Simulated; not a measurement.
input.yaml

```yaml
crystal:
  lattice:
    - [3.6020622507, 0.0, 0.0]
    - [-1.8010311254, 3.1194774151, 0.0]
    - [0.0, 0.0, 6.034908788]
  atoms:
    - { symbol: Sb, position: [0.3333333333, 0.6666666667, 0.25] }
    - { symbol: Sb, position: [0.6666666667, 0.3333333333, 0.75] }
hamiltonian:
  xc: blyp
  pseudopotentials:
    kind: paw
    paw:
      Sb: "pseudopotentials/Sb.paw"
basis:
  ecutwfc: 420
  fft_grid_basis: typed
kpoints:
  mp_grid: { grid: [12, 12, 6], shift: [0, 0, 0] }
magnetization:
  spin_polarized: false
scf:
  occupations: { method: fermi_dirac, width: 0.1 }
  lower_state_search: "off"
output:
  stress: true
```

Terminal output

```
Engine: dft, aarch64-unknown-linux-gnu
Pseudopotentials: kind: paw
Pseudopotential: Sb, paw, valence charge 15, recommended cutoff 420 eV (normal) 
Functional definition: BLYP
  parameter beta = 0.0042
  parameter a = 0.04918
  parameter b = 0.132
  parameter c = 0.2533
  parameter d = 0.349
  exchange = b88_x(beta = beta)
  correlation = lyp_c(a = a, b = b, c = c, d = d)
Crystal: 2 atoms, lattice volume = 67.812 Å³
Basis set: ecut = 420 eV, 1293 PW (Γ), exchange–correlation on 50×50×90 points (8 copies of the dense FFT grid, shifted against one another)
Bands: 19, of which v1, the nominal top of the filled ones, is band 15 counted from 1 (14 counted from 0)
Symmetry: 24 space group operations
Space group: P63/mmc (ITA 194), of the structure as read, at distance tolerance 4.1e-5 Å
k-points: 76 of 864
Non-local potential: Sb, projectors of the file, l = 0: 2, l = 1: 2, l = 2: 2, l = 3: 2
PAW form: soft (Blöchl's): semilocal exchange-correlation on the pseudo side does not see the compensation charge
PAW frozen core: Sb, regenerated for the run's functional, and the local potential with it (the file was generated under x = pbe(κ = 0.804, μ = 0.2195149727645171), c = pbe(β = 0.06672455060314922))
PAW one-centre angular grid: Sb, 590 points (default); XC on 64 Gauss nodes
Initial density: superposition of atomic densities (neutral atoms: chi_scale 0, normalization atom), corrected by the library's trained network
Initial wavefunctions: pseudopotential atomic-orbital guess
Functional: x = b88, c = lyp
SCF iter   1: F=—  HF=-13001.506931 eV  |F-HF|=—  |Δ(HF+E_count)|=         —  Δρ=6.27e-3  dr2=2.81e-2  ethr=1.77e-3  ⟨swp⟩=5.8  Hψ=7121  notcnv=0
SCF iter   2: F=—  HF=-13001.500965 eV  |F-HF|=—  |Δ(HF+E_count)|=   5.97e-3  Δρ=4.16e-3  dr2=1.29e-2  ethr=9.35e-5  ⟨swp⟩=1.1  Hψ=2062  notcnv=0
SCF iter   3: F=—  HF=-13001.497956 eV  |F-HF|=—  |Δ(HF+E_count)|=   3.01e-3  Δρ=1.23e-3  dr2=7.62e-4  ethr=4.30e-5  ⟨swp⟩=2.7  Hψ=1802  notcnv=0
SCF iter   4: F=—  HF=-13001.497782 eV  |F-HF|=—  |Δ(HF+E_count)|=   1.74e-4  Δρ=5.91e-4  dr2=2.09e-4  ethr=2.54e-6  ⟨swp⟩=2.2  Hψ=2588  notcnv=0
SCF iter   5: F=—  HF=-13001.497833 eV  |F-HF|=—  |Δ(HF+E_count)|=   5.03e-5  Δρ=1.76e-4  dr2=1.43e-5  ethr=6.96e-7  ⟨swp⟩=2.0  Hψ=2574  notcnv=0
SCF iter   6: F=—  HF=-13001.497829 eV  |F-HF|=—  |Δ(HF+E_count)|=   3.60e-6  Δρ=3.46e-5  dr2=9.97e-7  ethr=4.76e-8  ⟨swp⟩=2.0  Hψ=2573  notcnv=0
SCF iter   7: F=-13001.497830 eV  HF=-13001.497830 eV  |F-HF|=1.08e-8  |Δ(HF+E_count)|=   7.64e-7  Δρ=4.43e-6  dr2=2.17e-8  ethr=3.33e-10  ⟨swp⟩=3.9  Hψ=6271  notcnv=0
SCF 1 converged in 7 iterations: F = -13001.497830 eV  dr2 = 2.17e-8
SCF converged after 7 iterations
Free energy (F): -13001.497830 eV
Harris-Foulkes:  -13001.497830 eV  (|F-HF|=1.08e-8)
Internal energy: -13001.453517 eV  (E = F + TS)
E sigma→0 (E₀):  -13001.475674 eV
Entropy (-TS):   -0.044313 eV (-22.156 meV/atom)
Fermi energy:    8.738425 eV
--- Per-component energies (eV) ---
  E_band       = -369.801580
  E_kinetic    = 410.574496
  E_local      = -3228.698670  (includes V_loc(G=0)·N_el)
  E_nonlocal   = 714.832070
  E_hartree    = 1447.469295
  E_xc         = -271.179379
  E_vxc        = -184.267645  (∫ρ·V_xc dr)
  E_paw        = -9183.434086  (= ΣΔE_a)
  E_vpaw       = -977.178822  (= ΣTr[D̂ρ^β])
  E_aug_tail   = -0.000003  (compensation charges beyond the density's cutoff)
  E_ewald      = -2890.874605
  E_core_change = -0.142634  (= ΣΔE_core)
  E_smearing   = -0.044313  (= −TS)
  E_closure    = 0.000000  (closes the sum)
  Σ components = -13001.497830   (vs F -13001.497830, Δ=0.00e0)
--- Stress (GPa, compression-positive) ---
       -4.140715      -0.000000       0.000000
       -0.000000      -4.140715       0.000000
        0.000000       0.000000      -3.606921
  P = ⅓ Tr σ = -3.9628 GPa (-39.628 kbar)
```

Time and hardware: the BLYP equation of state behind this (2 atoms in its input) took 2.6 s of wall time on 2 threads of Arm Neoverse V1. The host was shared with other jobs. The program was a development build.
